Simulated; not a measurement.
A relaxation computed with an electronic-structure code, from input to last step.

```yaml
crystal:
  lattice:
    - [4.0283025175, 0.0, 0.0]
    - [-2.0141512588, 3.4886123142, 0.0]
    - [0.0, 0.0, 32.0]
  atoms:
    - { symbol: Lu, position: [0.0, 0.0, 0.4989430672] }
    - { symbol: Te, position: [0.3333333333, 0.6666666667, 0.5555422555] }
    - { symbol: Cl, position: [0.3333333333, 0.6666666667, 0.4455146773] }
  periodic: [true, true, false]
basis:
  ecutwfc: 420
kpoints:
  mp_grid: { grid: [9, 9, 1] }
  band_path:
    path:
      - [0, 0, 0]
      - [0.5, 0, 0]
      - [0.3333333333333, 0.3333333333333, 0]
      - [0, 0, 0]
    npoints: 8
hamiltonian:
  xc: pbe
  dispersion: d3bj
scf:
  occupations: { method: gaussian, width: 0.02 }
output:
  forces: true
  stress: true
  eigenvalues: true
  write_density: true
  write_potential: true
  elf: true
  volumetric_format: npy
relax:
  adjacent_minimum: "off"
  f_tol: 0.01
  max_steps: 40
```

```bash
dft run input.yaml --threads 2 --pin off --max-ram 5632MiB --backend cpu --events-out ev --progress --plain --runs-dir out
```

Computed with DFT PBE+D3(BJ), scalar-relativistic, plane waves, PAW.

Of 3 frames 3 are shown, positions in Å and forces in eV/Å; the SCF threshold varies from step to step.

```xyz
3
Lattice="4.0283 0.0000 0.0000 -2.0142 3.4886 0.0000 0.0000 0.0000 32.0000" Properties=species:S:1:pos:R:3:forces:R:3 pbc="T T F" step=1 free_energy_over_end_meV_per_atom=1.10
Lu    0.0000    0.0000   15.9662    0.0000    0.0000    0.1730
Te    0.0000    2.3257   17.7774    0.0000    0.0000   -0.2370
Cl    0.0000    2.3257   14.2565    0.0000    0.0000    0.0640
3
Lattice="4.0283 0.0000 0.0000 -2.0142 3.4886 0.0000 0.0000 0.0000 32.0000" Properties=species:S:1:pos:R:3:forces:R:3 pbc="T T F" step=2 free_energy_over_end_meV_per_atom=2.17 taken_back
Lu    0.0000    0.0000   15.9856    0.0000    0.0000   -0.2680
Te    0.0000    2.3257   17.7323    0.0000    0.0000    0.3430
Cl    0.0000    2.3257   14.2821    0.0000    0.0000   -0.0750
3
Lattice="4.0283 0.0000 0.0000 -2.0142 3.4886 0.0000 0.0000 0.0000 32.0000" Properties=species:S:1:pos:R:3:forces:R:3 pbc="T T F" step=3 free_energy_over_end_meV_per_atom=0.00
Lu    0.0000    0.0000   15.9733    0.0000    0.0000    0.0070
Te    0.0000    2.3257   17.7589    0.0000    0.0000   -0.0090
Cl    0.0000    2.3257   14.2678    0.0000    0.0000    0.0010
```

Time: 35 s on 2 threads of Arm Neoverse V2, on a shared host, peak memory 0.68 GiB.

Spin-orbit coupling is left out, which matters for the bands of heavy elements. The sheet is a generated trial structure of the 1H type, which may not exist.
